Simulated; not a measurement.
What DFT gives for ThOs₂

```
Th Os
1.0
     0.00000    3.78596    3.78596
     3.78596    0.00000    3.78596
     3.78596    3.78596    0.00000
Th Os
2 4
Direct
  0.00000 0.00000 0.00000
  0.25000 0.25000 0.25000
  0.62500 0.62500 0.62500
  0.12500 0.62500 0.62500
  0.62500 0.62500 0.12500
  0.62500 0.12500 0.62500
```

Method: r2SCAN, no spin polarisation; PAW, plane waves to 500 eV, 8×8×8 Γ-centred mesh, fermi-dirac occupations (width 0.1057 eV), atoms fixed.

What is the formation energy?

-0.21 eV an atom against the elements' usual phases (free molecules for gases, crystals otherwise, with no correction for O₂ or N₂), so it is bound against them; other compounds may still compete. Relaxing would lower it.

How is the charge shared?

Bader charges in e: Th +1.59, Os -0.80. In the mean Th gives up most and Os takes most.

What does the stress say?

The pressure is 11.9 GPa (compression positive), so with the atoms held at these fractions the cell would first expand.

What happens at the Fermi level?

It is a metal, with about 3.9 states/eV a cell as the mean within 0.25 eV of the Fermi level, mostly Os d (65 %) and Th d (19 %).

Origin: a known structure type with other elements, at an estimated volume, so it need not be a known compound.

The run behind this (6 atoms in its input) took 57 s on one thread (processor not recorded). The program was a development build.
